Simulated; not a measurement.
## As, dhcp: geometry optimisation

Theory: DFT, RPBE, plane waves (420 eV) with PAW, scalar-relativistic. (PAW data from PBE, frozen cores regenerated.)

k-point mesh 12×12×4, Fermi-Dirac smearing 0.1 eV, no spin polarisation. Cell and atoms relax.

Starting structure:

```yaml
crystal:
  lattice:
    - [2.9579811701, 0.0, 0.0]
    - [-1.478990585, 2.5616868372, 0.0]
    - [0.0, 0.0, 9.6607665014]
  atoms:
    - { symbol: As, position: [0.0, 0.0, 0.0] }
    - { symbol: As, position: [0.0, 0.0, 0.5] }
    - { symbol: As, position: [0.3333333333, 0.6666666667, 0.25] }
    - { symbol: As, position: [0.6666666667, 0.3333333333, 0.75] }
hamiltonian:
  xc: rpbe
  pseudopotentials:
    kind: paw
    paw:
      As: "pseudopotentials/As.paw"
basis:
  ecutwfc: 420
  fft_grid_basis: typed
kpoints:
  mp_grid: { grid: [12, 12, 4], shift: [0, 0, 0] }
magnetization:
  spin_polarized: false
scf:
  occupations: { method: fermi_dirac, width: 0.1 }
relax:
  max_steps: 60
  f_tol: 0.01
  cell: {}
```

Problem. The pressure at the start is 6.4 GPa. By how much does the volume change?

Solution. From 18.30 to 19.69 Å³ per atom, 7.6 %. The final cell has a = 2.994 Å, c = 10.147 Å (c/a = 3.389).

Problem. How much energy does the relaxation gain?

Solution. 28.9 meV per atom.

Path of the relaxation (the plane waves are chosen anew near the end, which can shift the energy a little):

```json
{"step": "0", "E − E(final) (meV/atom)": "28.91", "V (Å³/atom)": "18.301", "P (GPa)": "6.43", "max force (eV/Å)": "0.000"}
{"step": "1", "E − E(final) (meV/atom)": "8.68", "V (Å³/atom)": "20.475", "P (GPa)": "-2.78", "max force (eV/Å)": "0.000"}
{"step": "2", "E − E(final) (meV/atom)": "1.04", "V (Å³/atom)": "19.789", "P (GPa)": "-0.43", "max force (eV/Å)": "0.000"}
{"step": "3", "E − E(final) (meV/atom)": "0.41", "V (Å³/atom)": "19.651", "P (GPa)": "0.12", "max force (eV/Å)": "0.000"}
{"step": "4", "E − E(final) (meV/atom)": "0.26", "V (Å³/atom)": "19.690", "P (GPa)": "0.00", "max force (eV/Å)": "0.000"}
{"step": "5", "E − E(final) (meV/atom)": "0.00", "V (Å³/atom)": "19.690", "P (GPa)": "0.02", "max force (eV/Å)": "0.000"}
{"step": "6", "E − E(final) (meV/atom)": "0.00", "V (Å³/atom)": "19.695", "P (GPa)": "0.00", "max force (eV/Å)": "0.000"}
{"step": "7", "E − E(final) (meV/atom)": "0.00", "V (Å³/atom)": "19.695", "P (GPa)": "0.00", "max force (eV/Å)": "0.000"}
```

Time and hardware: the RPBE relaxation behind this (4 atoms in its input) needed 8.6 s of wall time on 2 threads of AMD EPYC 9R45 (Zen 5). The host was shared, and the program was a development build.
